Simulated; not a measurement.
This trial cell of Cd₃Te₅ was written down by chemical analogy (R-3m, No. 166). Its size is a guess.

```
Cd Te
1.0
     2.12500    1.22687   14.90000
    -2.12500    1.22687   14.90000
     0.00000   -2.45374   14.90000
Cd Te
3 5
Cartesian
  0.0000 0.0000 0.0000
  0.0000 0.0000 11.1750
  0.0000 0.0000 33.5250
  0.0000 0.0000 27.9375
  0.0000 0.0000 39.1125
  0.0000 0.0000 22.3500
  0.0000 0.0000 16.7625
  0.0000 0.0000 5.5875
```

Level of theory: DFT PBE, scalar-relativistic, plane waves, PAW. Cutoff 420 eV, Gaussian smearing, Γ-centred meshes. Cell and atoms relax first on a coarse mesh, the cell is then made exact in the group found at 0.06 to 0.08 Å, and last on a converged mesh; the steps can't lower the symmetry of their start. No spin polarisation.

A guess keeps its type if space group and coordination stay and the shape of the cell changes little (axis ratios within about 15 %, angles within 6°); the volume may change.

**Question.** Will the relaxed cell still be of the starting type?

**Answer.** It keeps its type. The symmetry stays R-3m (No. 166). The volume per atom grows by 2.2 %, from 29.1 to 29.8 Å³. The shortest distance goes from 3.08 Å (Cd–Te and Te–Te) to 3.04 Å (Cd–Te). The ratio c/a of the conventional cell changes by a factor of 0.93. Counting neighbours within 15 % of an atom's shortest distance, the start has Cd 6, Te 6 and the end Cd 6, Te 6.

Energies over the elements count from the elements' standard structures at the same level, with no fitted energy shifts.

**Question.** At what energy does it end?

**Answer.** −0.16 eV/atom.

The last run used a 12×12×12 mesh for its 8-atom cell and Gaussian smearing of 0.10 eV. Spin–orbit coupling, which can matter for Te, is left out. The reference form of Te is held partly by dispersion forces, which this level lacks. Symmetry constrained the relaxation, so the result can be a saddle point. Another cell of the same search, in Pm-3m, lies 40 meV/atom lower, so this cell isn't the stable form at this level.

Time and hardware: 3 of the runs behind this (PBE cell relaxation; inputs of 8 atoms) took 80 s to 3.9 min of wall time each, on 1 to 4 threads of Arm Neoverse V2. Launch command of the longest: `dft run input.yaml --threads 4 --pin off --max-ram 10240MiB --backend cpu --events-out ev --progress --plain --runs-dir out`. The hosts were shared, and the program was a development build.
